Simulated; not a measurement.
Computed properties of P (buckled honeycomb monolayer)

All numbers come from a PAW code. (Calculated; spin-unpolarised; the phase may be known or hypothetical.)

P as a buckled honeycomb monolayer, relaxed with r2SCAN. In-plane lattice: a = 3.273 Å, b = 3.273 Å, γ = 120.0°; thickness between the outer nuclei 1.22 Å. P is surrounded by 3 P at 2.25 Å.

```yaml
crystal:
  lattice:
    - [3.27281, 0.00000, 0.00000]
    - [-1.63641, 2.83434, 0.00000]
    - [0.00000, 0.00000, 26.15188]
  atoms:
    - { symbol: P, position: [0.33333, 0.66667, 0.32411] }
    - { symbol: P, position: [0.66667, 0.33333, 0.37090] }
```
Two periodic directions, a and b.

Gaps on the r2SCAN cell, each the least over its mesh and the special points:

| level | k mesh | gap (eV) | kind | edges | least direct gap (eV) |
| --- | --- | --- | --- | --- | --- |
| LDA | 12×12×1 | 1.74 | indirect | (0.156, 0.161, 0) → Γ–M (0.72) | 1.93 |
| PBE | 12×12×1 | 1.86 | indirect | K–Γ (0.50) → Γ–M (0.70) | 2.05 |
| r2SCAN | 12×12×1 | 2.14 | indirect | (0.156, 0.161, 0) → Γ–M (0.72) | 2.35 |
| HSE06 | 6×6×1 | 2.67 | indirect | (0.156, 0.161, 0) → Γ–M (0.72) | 2.90 |
| PBE0 | 6×6×1 | 3.38 | indirect | (0.156, 0.161, 0) → Γ–M (0.72) | 3.61 |
| Hartree-Fock | 6×6×1 | 8.63 | indirect | Γ → Γ–M (0.72) | 8.97 |

PBE: smearing of 0.02 eV; the others have fixed occupations.
Wave cutoffs: 420 eV, 500 eV (r2SCAN).
Points off the special ones are mesh points or PBE's searched band edges, reused at the other levels. Set aside, since their points miss a band edge that the other levels read or their mesh is too coarse: LC-ωPBE.

HSE06 gives an indirect gap of 2.67 eV, from k = (0.156, 0.161, 0) to Γ–M (0.72 of the way from Γ); the least direct gap is 2.90 eV at Γ–M (0.60 of the way from Γ).

r2SCAN covers 35 % of the step from PBE to HSE06. Among these functionals the gap stays indirect.

Coordinates of k points refer to the reciprocal vectors of the primitive cell of the runs.

The meshes of the hybrids are coarse, so their gaps aren't converged to the digits shown.

Cost: 8 timed runs behind this (inputs of 2 atoms) took 1.5 to 17 s of wall time each (median 6.7 s), on 2 threads of AMD EPYC 7R13 (Zen 3), plus one NVIDIA H100 GPU for 5 of the runs. For example: LDA single point, 1.5 s on 2 threads; PBE band structure, 1.8 s on 2 threads; PBE relaxation, 4 s on one NVIDIA H100 GPU, with 2 threads; r2SCAN relaxation, 9.3 s on one NVIDIA H100 GPU, with 2 threads; HSE06 single point, 9.6 s on one NVIDIA H100 GPU, with 2 threads; PBE0 single point, 10 s on one NVIDIA H100 GPU, with 2 threads. The times give a sense of scale, and aren't a controlled comparison. The hosts were shared, and the program was a development build.
